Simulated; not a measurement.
# YbIr2: relaxation

The input file (plane waves):

```yaml
crystal:
  lattice:
    - [-0.003908, 3.799441, 3.812588]
    - [3.819934, 0.006131, 3.802549]
    - [3.786322, 3.75579, 0.039742]
  atoms:
    - { symbol: Ir, position: [0.031167, 0.001188, 0.986951] }
    - { symbol: Yb, position: [0.254446, 0.260366, 0.239718] }
    - { symbol: Ir, position: [0.617962, 0.635923, 0.620602] }
    - { symbol: Ir, position: [0.107783, 0.62046, 0.627008] }
    - { symbol: Yb, position: [0.620743, 0.615139, 0.126374] }
    - { symbol: Ir, position: [0.654668, 0.11523, 0.613232] }
kpoints:
  mp_grid: { grid: [4, 4, 4], shift: [0.0, 0.0, 0.0] }
magnetization:
  spin_polarized: false
scf:
  occupations: { method: fermi_dirac }
  lower_state_search: "off"
hamiltonian:
  pseudopotentials: { kind: paw }
  xc: lda
basis:
  ecutwfc: 420
  fft_grid_basis: typed
relax:
  max_steps: 40
  cell: { p_target: 20.0 }
  f_tol: 0.03
output:
  forces: true
  stress: true
  eigenvalues: true
  bader: false
  populations: true
  elf: true
  write_potential: true
  volumetric_format: npy
  dos:
    e_range: [-12, 8]
    de: 0.05
    projected: { site_lists: { Ir: [Ir], Yb: [Yb] } }
  write_density: true
checkpoint:
  read: saved_state
```

The command:

```bash
dft run input.yaml --threads 2 --pin off --max-ram 4096MiB --backend cpu --events-out ev --progress --plain --runs-dir out
```

Origin of the cell: a cell with a point defect, so it need not be a known compound.

The smearing width isn't typed, so it takes its default of 0.1 eV.

The saved state is a converged single point of the same cell.

Output (shortened):

```
Yb: projections on atomic orbitals take those of the free atom [Kr 4d10] 4f14 5s2 5p6 5d0 6s2, of charge +0.00 (hamiltonian.pseudopotentials.projection_atoms); the dataset's partial waves lea […]
Pseudopotentials: kind: paw
Pseudopotential: Ir, paw, valence charge 17, recommended cutoff 420 eV (normal), Ir.paw
Pseudopotential: Yb, paw, valence charge 24, recommended cutoff 420 eV (normal), Yb.paw
Functional definition: SPW92
  exchange = slater_x
  correlation = pw_c
Crystal: 6 atoms, lattice volume = 108.792 Å³
Basis set: ecut = 420 eV, 2101 PW (Γ)
Bands: 70, of which v1, the nominal top of the filled ones, is band 58 counted from 1 (57 counted from 0)
Symmetry: 1 space group operations
Space group: P1 (ITA 1), of the structure as read, at distance tolerance 4.8e-5 Å
k-points: 36 of 64 (time reversal used)
[… 6 lines left out …]
Initial density: read from a saved state, or passed on in memory by an earlier SCF of this step, an earlier step, the calling program or the single point that the run made first
Functional: x = slater, c = lda
SCF iter   1: F=—  HF=-73774.684780 eV  Δρ=2.10e-3  dr2=4.59e-3
SCF iter   2: F=—  HF=-73774.684786 eV  Δρ=9.68e-4  dr2=9.65e-4
SCF iter   3: F=—  HF=-73774.684816 eV  Δρ=2.34e-4  dr2=4.46e-5
SCF iter   4: F=—  HF=-73774.684800 eV  Δρ=1.05e-4  dr2=6.91e-6
SCF iter   5: F=—  HF=-73774.684797 eV  Δρ=3.24e-5  dr2=1.43e-6
SCF iter   6: F=—  HF=-73774.684797 eV  Δρ=1.77e-5  dr2=4.18e-7
SCF iter   7: F=—  HF=-73774.684797 eV  Δρ=1.56e-5  dr2=1.19e-7
SCF iter   8: F=-73774.684797 eV  HF=-73774.684797 eV  Δρ=2.87e-6  dr2=7.67e-9
relax step   1: F+E_penalty+E_count = -73774.684797 eV  Δ(F+E_penalty+E_count) = +0.000e0 eV  max|allowed force component| = 8.987e-1 eV/Å  Δτ_max = 0.0000 Å  P = -10.888 GPa  Ω = 108.792 Å³ […]
relax step   2: F+E_penalty+E_count = -73774.803604 eV  Δ(F+E_penalty+E_count) = -1.188e-1 eV  max|allowed force component| = 7.960e-1 eV/Å  Δτ_max = 0.0600 Å  P = +15.947 GPa  Ω = 94.845 Å³ […]
relax step   3: F+E_penalty+E_count = -73774.736089 eV  Δ(F+E_penalty+E_count) = +6.752e-2 eV  max|allowed force component| = 6.954e-1 eV/Å  Δτ_max = 0.1302 Å  P = +23.808 GPa  Ω = 92.200 Å³ […]
relax step   4: F+E_penalty+E_count = -73774.892519 eV  Δ(F+E_penalty+E_count) = -1.564e-1 eV  max|allowed force component| = 6.453e-1 eV/Å  Δτ_max = 0.2000 Å  P = +28.255 GPa  Ω = 90.845 Å³ […]
relax step   5: F+E_penalty+E_count = -73775.310422 eV  Δ(F+E_penalty+E_count) = -4.179e-1 eV  max|allowed force component| = 6.497e-1 eV/Å  Δτ_max = 0.1935 Å  P = +20.782 GPa  Ω = 91.830 Å³ […]
relax step   6: F+E_penalty+E_count = -73775.797082 eV  Δ(F+E_penalty+E_count) = -4.867e-1 eV  max|allowed force component| = 6.271e-1 eV/Å  Δτ_max = 0.1904 Å  P = +14.800 GPa  Ω = 91.792 Å³ […]
relax step   7: F+E_penalty+E_count = -73776.130479 eV  Δ(F+E_penalty+E_count) = -3.334e-1 eV  max|allowed force component| = 8.755e-1 eV/Å  Δτ_max = 0.1954 Å  P = +16.289 GPa  Ω = 89.567 Å³ […]
relax step   8: F+E_penalty+E_count = -73775.991676 eV  Δ(F+E_penalty+E_count) = +1.388e-1 eV  max|allowed force component| = 9.352e-1 eV/Å  Δτ_max = 0.1902 Å  P = +25.516 GPa  Ω = 86.808 Å³ […]
relax step   9: F+E_penalty+E_count = -73775.601932 eV  Δ(F+E_penalty+E_count) = +3.897e-1 eV  max|allowed force component| = 1.961e0 eV/Å  Δτ_max = 0.1944 Å  P = +29.764 GPa  Ω = 86.126 Å³ […]
relax step  10: F+E_penalty+E_count = -73776.304276 eV  Δ(F+E_penalty+E_count) = -3.126e-1 eV  max|allowed force component| = 4.771e-1 eV/Å  Δτ_max = 0.0972 Å  P = +22.981 GPa  Ω = 87.714 Å³ […]
relax step  11: F+E_penalty+E_count = -73776.490579 eV  Δ(F+E_penalty+E_count) = -1.863e-1 eV  max|allowed force component| = 3.006e-1 eV/Å  Δτ_max = 0.1000 Å  P = +23.605 GPa  Ω = 88.368 Å³ […]
relax step  12: F+E_penalty+E_count = -73777.028670 eV  Δ(F+E_penalty+E_count) = -5.381e-1 eV  max|allowed force component| = 4.053e-1 eV/Å  Δτ_max = 0.1468 Å  P = +19.640 GPa  Ω = 91.102 Å³ […]
relax step  13: F+E_penalty+E_count = -73777.839919 eV  Δ(F+E_penalty+E_count) = -8.112e-1 eV  max|allowed force component| = 7.211e-1 eV/Å  Δτ_max = 0.1955 Å  P = +20.801 GPa  Ω = 92.485 Å³ […]
relax step  14: F+E_penalty+E_count = -73778.349062 eV  Δ(F+E_penalty+E_count) = -5.091e-1 eV  max|allowed force component| = 2.581e-1 eV/Å  Δτ_max = 0.2000 Å  P = +21.509 GPa  Ω = 93.288 Å³ […]
relax step  15: F+E_penalty+E_count = -73778.525326 eV  Δ(F+E_penalty+E_count) = -1.763e-1 eV  max|allowed force component| = 2.582e-2 eV/Å  Δτ_max = 0.1406 Å  P = +19.803 GPa  Ω = 94.009 Å³ […]
relax step  16: F+E_penalty+E_count = -73778.519874 eV  Δ(F+E_penalty+E_count) = +5.452e-3 eV  max|allowed force component| = 9.498e-4 eV/Å  Δτ_max = 0.0087 Å  P = +19.967 GPa  Ω = 93.960 Å³ […]
relax step  17: F+E_penalty+E_count = -73778.518643 eV  Δ(F+E_penalty+E_count) = +1.232e-3 eV  max|allowed force component| = 1.049e-4 eV/Å  Δτ_max = 0.0003 Å  P = +20.000 GPa  Ω = 93.950 Å³ […]
relax step  18: F+E_penalty+E_count = -73778.513988 eV  Δ(F+E_penalty+E_count) = +4.655e-3 eV  max|allowed force component| = 1.029e-4 eV/Å  Δτ_max = 0.0000 Å  P = +20.030 GPa  Ω = 93.950 Å³  stress off target by 3.20e-2 GPa […]
SCF 18 converged in 8 iterations: F = -73778.513988 eV  dr2 = 1.24e-11
basis re-selected at this cell: Δ(F+E_penalty+E_count) = +4.655e-3 eV, ΔP = +0.030 GPa vs the last step (what re-selecting the basis moved, of the pressure what is left beyond the Pulay corre […]
SCF converged after 8 iterations
Free energy (F): -73778.513988 eV
Harris-Foulkes:  -73778.513988 eV  (|F-HF|=0.00e0)
Internal energy: -73778.164882 eV  (E = F + TS)
E sigma→0 (E₀):  -73778.339435 eV
Entropy (-TS):   -0.349106 eV (-58.184 meV/atom)
Fermi energy:    23.369424 eV
--- Per-component energies (eV) ---
  E_band       = 149.156092
  E_kinetic    = 3250.906706
  E_local      = -13961.497910  (includes V_loc(G=0)·N_el)
  E_nonlocal   = 1399.282924
  E_hartree    = 5895.698434
  E_xc         = -1409.953702
  E_vxc        = -1632.163811  (∫ρ·V_xc dr)
  E_paw        = -50032.705415  (= ΣΔE_a)
  E_vpaw       = -698.768824  (= ΣTr[D̂ρ^β])
  E_aug_tail   = 0.000224  (compensation charges beyond the density's cutoff)
  E_ewald      = -18925.910082
  E_core_change = 6.013939  (= ΣΔE_core)
  E_smearing   = -0.349106  (= −TS)
  Σ components = -73778.513988   (vs F -73778.513988, Δ=0.00e0)
--- Forces (eV/Å), atoms counted from 1 ---
  atom   1  Ir     0.000055     0.000010    -0.000022
  atom   2  Yb     0.000028     0.000013    -0.000083
  atom   3  Ir    -0.000022     0.000056     0.000082
  atom   4  Ir     0.000048    -0.000031     0.000046
  atom   5  Yb    -0.000005    -0.000049     0.000029
  atom   6  Ir    -0.000103     0.000001    -0.000053
  max |Σ_I F_I| component: 8.23e-7 eV/Å
--- Stress (GPa, compression-positive) ---
       20.029356       0.000622      -0.000514
        0.000622      20.031185      -0.000866
       -0.000514      -0.000866      20.030514
  P = ⅓ Tr σ = 20.0304 GPa (200.304 kbar)
--- Relaxed structure (17 steps of the walk, 16 accepted, 1 SCFs on fresh bases) ---
  F+E_penalty+E_count = -73778.513988 eV   max|allowed force component| = 1.029e-4 eV/Å   (the final SCF, on the basis selected at the relaxed cell)
  cell:  # Å, volume = 93.9498 Å³
    - [-1.143e-6, 3.608178, 3.608191]
    - [3.608210, 3.140e-6, 3.608187]
    - [3.608196, 3.608160, 1.627e-5]
  atoms:
    - { symbol: Ir, position: [-0.035537, -0.041951, 1.118981] }
    - { symbol: Yb, position: [0.339463, 0.333052, -0.006021] }
    - { symbol: Ir, position: [0.464461, 0.958049, 0.618980] }
    - { symbol: Ir, position: [-0.035537, 0.458051, 0.618982] }
    - { symbol: Yb, position: [0.589462, 0.583050, 0.243982] }
    - { symbol: Ir, position: [0.964457, -0.041945, 0.618981] }
--- Löwdin populations: 6 sites ---
  site symbol       q [e]
     0     Ir     16.5797
     1     Yb     24.5816
     2     Ir     16.5797
     3     Ir     16.5797
     4     Yb     24.5816
     5     Ir     16.5797
  spilling = 0.004465 (of n_electrons = 116.000000)
```

The starting structure.

Space group P1 (No. 1); the run's cell has a = 5.383 Å, b = 5.390 Å, c = 5.333 Å, α = 59.39°, β = 59.88°, γ = 60.00°. Shortest distances: Ir–Ir 2.56 Å, Ir–Yb 2.63 Å, Yb–Yb 3.05 Å.

The relaxed structure.

Space group Fd-3m (No. 227); the run's cell has a = 5.103 Å, b = 5.103 Å, c = 5.103 Å, α = 60.00°, β = 60.00°, γ = 60.00°. Shortest distances: Ir–Ir 2.55 Å, Ir–Yb 2.99 Å, Yb–Yb 3.12 Å.

```
Enthalpy lowered by     : 947.0 meV/atom
Volume change           : -13.64 %
Final pressure          : 20.03 GPa
Relaxation steps listed : 18
Gap on the mesh         : none (metal)
```

Caveats: f shells without a U or exact exchange are poorly placed; no spin polarisation, so a magnetic state may lie lower; no spin-orbit coupling, though heavy elements are present; the k mesh is coarse if the cell is a metal.

The run took 14 min on 2 threads of Arm Neoverse N1, on a shared host, peak memory 0.67 GiB, from a saved density.
